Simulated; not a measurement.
A run of the program is set up as follows.

File input.yaml:

```yaml
crystal:
  lattice:
    - [3.00943415, 0.0, 0.0]
    - [-1.50471708, 2.60624643, 0.0]
    - [0.0, 0.0, 2.93705863]
  atoms:
    - { symbol: Ti, position: [0.0, 0.0, 0.0] }
    - { symbol: O, position: [0.6666666667, 0.3333333333, 0.5] }
hamiltonian:
  xc: r2scan
  pseudopotentials: { kind: paw }
kpoints:
  mp_grid: { grid: [6, 6, 5] }
  band_path:
    path:
      - [[0.0, 0.0, 0.0], [0.5, 0.0, 0.0], [0.3333333333, 0.3333333333, 0.0], [0.0, 0.0, 0.0], [0.0, 0.0, 0.5], [0.5, 0.0, 0.5], [0.3333333333, 0.3333333333, 0.5], [0.0, 0.0, 0.5]]
      - [[0.5, 0.0, 0.5], [0.5, 0.0, 0.0]]
      - [[0.3333333333, 0.3333333333, 0.0], [0.3333333333, 0.3333333333, 0.5]]
    npoints: 14
scf:
  occupations: { method: fermi_dirac, width: 0.05 }
  n_extra_bands: 6
output:
  forces: true
  stress: true
  eigenvalues: true
  fatbands: false
```

Potentials or basis: built-in PAW.

Run with:

```sh
$ dft run input.yaml --threads 2 --pin off --max-ram 5632MiB --backend cpu --events-out ev --progress --plain --runs-dir out
```

Estimate the pressure.

-31.0 GPa.

What does it give for the band gap on the k mesh?

None (metal or under the smearing width).

Levels at the corners of the path, in eV from the Fermi level:
| point | band 6 | band 7 | band 8 | band 9 | band 10 | band 11 | band 12 | band 13 |
| --- | --- | --- | --- | --- | --- | --- | --- | --- |
| Γ | -5.48 | -5.48 | -5.19 | -2.64 | 0.58 | 1.27 | 1.27 | 1.79 |
| M | -8.30 | -5.87 | -5.34 | -2.13 | 1.21 | 1.45 | 2.17 | 2.34 |
| K | -7.43 | -6.96 | -5.89 | -0.44 | 0.23 | 0.72 | 1.00 | 3.05 |
| Γ | -5.48 | -5.48 | -5.19 | -2.64 | 0.58 | 1.27 | 1.27 | 1.79 |
| A | -8.72 | -5.15 | -5.15 | -0.04 | -0.04 | 0.50 | 1.59 | 1.59 |
| L | -7.52 | -7.29 | -6.18 | -0.88 | 1.31 | 2.15 | 2.18 | 2.84 |
| H | -7.76 | -7.39 | -6.10 | -0.50 | 1.37 | 1.92 | 2.61 | 3.06 |
| A | -8.72 | -5.15 | -5.15 | -0.04 | -0.04 | 0.50 | 1.59 | 1.59 |
| L | -7.52 | -7.29 | -6.18 | -0.88 | 1.31 | 2.15 | 2.18 | 2.84 |
| M | -8.30 | -5.87 | -5.34 | -2.13 | 1.21 | 1.45 | 2.17 | 2.34 |
| K | -7.43 | -6.96 | -5.89 | -0.44 | 0.23 | 0.72 | 1.00 | 3.05 |
| H | -7.76 | -7.39 | -6.10 | -0.50 | 1.37 | 1.92 | 2.61 | 3.06 |

Caveat: the k mesh is coarse (spacing up to 0.43 Å⁻¹), so the values aren't converged; the pressure on the cell as given is tens of GPa; semilocal functionals often make such compounds metallic where correlation or magnetic order opens a gap, which also shifts bond lengths; the PAW data sets come from PBE, with cores solved anew for the run's functional, which leaves a small shift of forces and pressure.

Timing: the r2SCAN band structure behind this (2 atoms in its input) took 1.1 s on 2 threads of AMD EPYC 9R45 (Zen 5), with a peak memory of 0.4 GiB. The host was shared, and the program was a development build.
